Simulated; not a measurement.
The elements of this relaxed trial crystal are hidden behind letters.

```
lattice vectors (Å)
   3.3643    0.0000    0.0000
  -1.6821    2.9136    0.0000
   0.0000    0.0000    3.1775
fractional positions
X 0.0000 0.0000 0.0000
Z 0.6667 0.3333 0.5000
```

These are results of DFT PBE, scalar-relativistic, plane waves, PAW, and for the lanthanide a 4f-in-core norm-conserving potential, not measurements. Cutoff 690 eV, Γ-centred 18×18×18 mesh (2-atom cell), Gaussian smearing of 0.10 eV, no spin polarisation.

| Property | Result |
| --- | --- |
| Space group | P-6m2 (No. 187) |
| Conventional cell | a = 3.364 Å, c = 3.178 Å |
| Volume per atom | 15.57 Å³ |
| Density | 8.87 g/cm³ |
| Formation energy | −2.48 eV/atom |
| Gap on the 18×18×18 mesh of the 2-atom cell | 0 eV (a metal) |

Energies are uncorrected and count from the elements' standard states at the same level.

Task: X is a lanthanide and Z is a p-block element of period 2. Which elements are they?

Result: X = Sm, Z = O, so the formula is SmO, here in the tungsten carbide type. Density times volume gives a mean mass of 8.87 × 15.57/1.6605 = 83.2 u per atom, and this set has 83.2 u. Among the elements that the hints allow, noble gases aside, only these give it. Sm is surrounded by 6 O at 2.51 Å; O has 6 Sm at 2.51 Å.

An odd number of valence electrons (the lanthanide is held trivalent, its 4f shell in the core) allows no gap without spin; another valence of the lanthanide, a larger cell or a magnetic state could open one. The cell is a metal run without spin; a magnetic state may lie lower. Symmetry constrained the relaxation, so the result can be a saddle point. Another cell of SmO relaxed alike, in Fm-3m, lies 262 meV/atom lower, so this cell isn't the stable form at this level.

The lanthanide is trivalent by construction, without f bands, f moments or other valences. The reference runs of the other elements, and any phases without the lanthanide, used 420 eV, which shifts energies against them by under 10 meV/atom. The lanthanide's reference is the lowest of its hcp, dhcp and fcc cells.

Wall time of the runs with 2 atoms in the input, where recorded: PBE single point, 5.7 s; PBE cell relaxation (4 runs), 18 s to 5.3 min each. They ran on one thread of AMD EPYC (Zen 3). Launch command: `dft run input.yaml --threads 1 --pin off --max-ram 2560MiB --backend cpu --events-out ev --progress --plain --runs-dir out`. The times give a sense of scale, and aren't a controlled comparison. The hosts were shared, and the program was a development build.
